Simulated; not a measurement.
The calculation used DFT PBE, scalar-relativistic, plane waves, PAW. Settings: cutoff 420 eV, Γ-centred meshes spaced at most about 0.3 Å⁻¹, and about 0.25 Å⁻¹ or finer for metals (2π included), Gaussian smearing. No spin polarisation.

Each guess is relaxed in cell and atoms at zero pressure, on a coarse mesh first where it starts far from rest and then on a converged one. The steps can't lower the symmetry of the start, but it can rise. Energies are static (0 K, no zero-point motion).

Two unrelaxed guesses for Ta2AlN3:

A.

Space group P-62m (No. 189). a = 5.460 Å, b = 5.460 Å, c = 3.099 Å, α = 90.00°, β = 90.00°, γ = 120.00°
```csv
atom,site,symmetry,x,y,z
Ta,2d,-6..,0.6667,0.3333,0.5000
Al,1b,-62m,0.0000,0.0000,0.5000
N,3f,m2m,0.3333,0.3333,0.0000
```

B.

Space group P6/mmm (No. 191). a = 5.483 Å, b = 5.483 Å, c = 3.072 Å, α = 90.00°, β = 90.00°, γ = 120.00°
| atom | site | symmetry | x | y | z |
| --- | --- | --- | --- | --- | --- |
| Ta | 2d | -6m2 | 0.3333 | 0.6667 | 0.5000 |
| Al | 1a | 6/mmm | 0.0000 | 0.0000 | 0.0000 |
| N | 3f | mmm | 0.5000 | 0.0000 | 0.0000 |

Task: Where do they end, and which end is lower?

Result: A ends lower, by 138 meV/atom. A: P-62m at 13.3 Å³/atom → P-62m at 10.5 Å³/atom; B: P6/mmm at 13.3 Å³/atom → P6/mmm at 12.2 Å³/atom. Counting N atoms around Al and Ta (those within 1.25 times the shortest such distance or 1.15 times the sum of covalent radii; the shortest distance is added where it is long for a bond), the end of A has Ta 6, Al 6 and the end of B has Ta 6, Al 6 from 2.7 Å. End of A. Conventional cell: a = 5.065 Å, c = 2.840 Å. Ta has 6 N at 2.20 Å, 5 Ta at 2.84–2.92 Å and 3 Al at 2.92 Å; Al has 6 N at 2.22 Å, 2 Al at 2.84 Å and 6 Ta at 2.92 Å; N is surrounded by 4 Ta at 2.20 Å and 2 Al at 2.22 Å. End of B. Conventional cell: a = 5.460 Å, c = 2.839 Å. Ta is surrounded by 6 N at 2.12 Å and 2 Ta at 2.84 Å; Al is surrounded by 6 N at 2.73 Å and 2 Al at 2.84 Å; around N lie 4 Ta at 2.12 Å, 2 Al at 2.73 Å and 6 N at 2.73–2.84 Å.

Ends held by symmetry can be saddle points. Neither end is the lowest form computed: that has Ta and Al ordered on tungsten carbide sites, space group P-6m2 (No. 187) and lies 160 meV/atom below the better end. Spin–orbit coupling, which can matter for Ta, is left out. Some candidate types were left out of the draw beforehand, so a known form may be missing.
